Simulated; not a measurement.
Piezoelectric tensor of ZnCd3S4

Method: DFT PBE, scalar-relativistic, plane waves, PAW. Plane waves to 420 eV; Γ-centred k mesh 12×12×2; fixed occupations. No spin polarisation.

Equilibrium structure at this level:
```xyz
8
Lattice="4.1000 0.0000 0.0000 -2.0500 3.5507 0.0000 0.0000 0.0000 13.4842" Properties=species:S:1:pos:R:3 pbc="T T T"
Zn    0.0000    2.3671    6.7743
Cd    0.0000    2.3671    0.0463
Cd    2.0500    1.1836    3.5327
Cd    2.0500    1.1836   10.0472
S     0.0000    2.3671    2.6024
S     0.0000    2.3671    9.1304
S     2.0500    1.1836    6.0984
S     2.0500    1.1836   12.6039
```

The structure comes from a generated guess, relaxed at this level; another structure or a mixture of phases may lie lower.

Question: Give the relaxed-ion proper piezoelectric stress tensor e_iJ (C/m², Voigt columns xx yy zz yz xz xy).

Answer:
```
x    0.000  0.000  0.000  0.000 -0.118  0.149
y    0.149 -0.149  0.000 -0.118  0.000  0.000
z   -0.165 -0.165  0.236  0.000  0.000  0.000
```
Signs follow the orientation of the cell as given.

Question: With the elastic constants (GPa, Voigt order)
```
 79.8  43.7  38.6  -0.3   0.0   0.0
 43.7  79.8  38.6   0.3   0.0   0.0
 38.6  38.6 100.3   0.0   0.0   0.0
 -0.3   0.3   0.0  16.6   0.0   0.0
  0.0   0.0   0.0   0.0  16.6  -0.3
  0.0   0.0   0.0   0.0  -0.3  18.1
```
find the strain coefficients d = e·C⁻¹ (pC/N).

Answer:
```
x    0.0  0.0  0.0  0.0 -7.0  8.1
y    4.1 -4.1  0.0 -7.0  0.0  0.0
z   -2.7 -2.7  4.4  0.0  0.0  0.0
```
